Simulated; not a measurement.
Method: DFT PBE, scalar-relativistic, plane waves, PAW. Cutoff 420 eV, Γ-centred meshes of about 0.25 Å⁻¹ or finer for metals and 0.3 Å⁻¹ for insulators (2π included), Gaussian smearing. No spin polarisation.

This relaxed LaTlCl₄ cell comes from a structure search over trial cells.

Space group R-3m:H (No. 166). a = 5.072 Å, b = 5.072 Å, c = 25.726 Å, α = 90.00°, β = 90.00°, γ = 120.00°
```
atom  site  symmetry       x       y       z
  La    3a       -3m  0.0000  0.0000  0.0000
  Tl    3b       -3m  0.6667  0.3333  0.8333
  Cl    6c        3m  0.0000  0.0000  0.8921
  Cl    6c        3m  0.6667  0.3333  0.9731
```

Question: Does it survive phonon and random-displacement tests?

Answer: As far as tested, yes. The phonons on a 2×2×1 q mesh of the computed 6-atom cell show no imaginary mode. After random moves of the atoms it relaxes back. The optical modes at Γ run from 32 to 228 cm⁻¹ without the long-range field that lifts LO modes in polar insulators, and the highest mode on the mesh lies at 235 cm⁻¹. La is surrounded by 2 Cl at 2.78 Å and 6 Cl at 3.01 Å; around Tl lie 6 Cl at 3.30 Å and 2 Cl at 3.59 Å; around Cl on its first site lie 1 La at 2.78 Å, 3 Tl at 3.30 Å and 3 Cl at 3.59 Å; around Cl on its second site lie 3 La at 3.01 Å, 3 Cl at 3.24 Å, 3 Cl at 3.59 Å and 1 Tl at 3.59 Å.

These runs have no spin–orbit coupling, which can matter for Tl.

Wall-clock times, where recorded: PBE cell relaxation (6 atoms), 3.1 min on one thread; PBE phonon run, 17 min on 3 threads. They ran on Intel Xeon at 2.7 GHz. The times give a sense of scale, and aren't a controlled comparison. The hosts were shared, so the times are rough. The program was a development build.
